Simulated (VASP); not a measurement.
Runs of VASP 6.6.1 on RuSe2. Symmetry: R-3m, No. 166, trigonal system. The conventional cell has a = 3.820 Å, b = 3.820 Å, c = 17.324 Å, α = 90.00°, β = 90.00°, γ = 120.00°. Ru (site symmetry -3m) has 6 Se at 2.62 Å as nearest neighbours. Se (site symmetry 3m) has 3 Ru at 2.62 Å as nearest neighbours. The cell was built by a generator and needn't be a form met in nature.

```csv
spin,U,fixed moment (μB),gap on the mesh (eV),pressure (GPa),moment (μB),largest force (eV/Å)
"collinear, zero start",Ru d U = 4 eV,-,none,-15.9,0.00,1.42
"collinear, random start",Ru d U = 4 eV,-,none,-11.2,1.93,0.90
"collinear, random start",Ru d U = 3 eV,-,none,(b),1.90,0.99
"collinear, ferromagnetic start",Ru d U = 4 eV,3,-,-8.6,3.00,(c)
"collinear, ferromagnetic start",Ru d U = 3 eV,3,-,-9.3,3.00,0.37
"collinear, ferromagnetic start",Ru d U = 4 eV,-,none,-11.2,1.93,0.90
"collinear, zero start",Ru d U = 3 eV,-,none,(a),0.00,1.48
```

Alike in all rows: task single point; level LDA+U; potentials or basis VASP PAW LDA potentials, release 64 (Ru_pv, Se); cell as given; k mesh 6 × 6 × 6; cutoff (eV) 520; smearing gaussian 0.05 eV.

Q: Fill in the values left out.

A: (a) -16.1; (b) -12.4; (c) 0.31.

Caveats: forces of over 1 eV/Å show positions far from the minimum, so gaps and moduli don't describe the material at rest (some runs); the moment is held away from its start (some runs); the total moment is fixed, so each spin has its own Fermi level (some runs).

A k mesh can miss the band edges, and the runs leave out spin-orbit coupling on Ru, Se.

A gap of «none» marks a metal or a gap under the smearing width.

Timing: 7 timed runs behind this (LDA+U single point; inputs of 3 atoms) took 4.1 to 6.4 min of wall time each (median 4.8 min), on one MPI rank of Intel Xeon Platinum 8259CL (Skylake/Cascade Lake). Launch command: `mpirun -np 1 vasp_std > vasp.out`. The hosts were shared, so the times are rough.
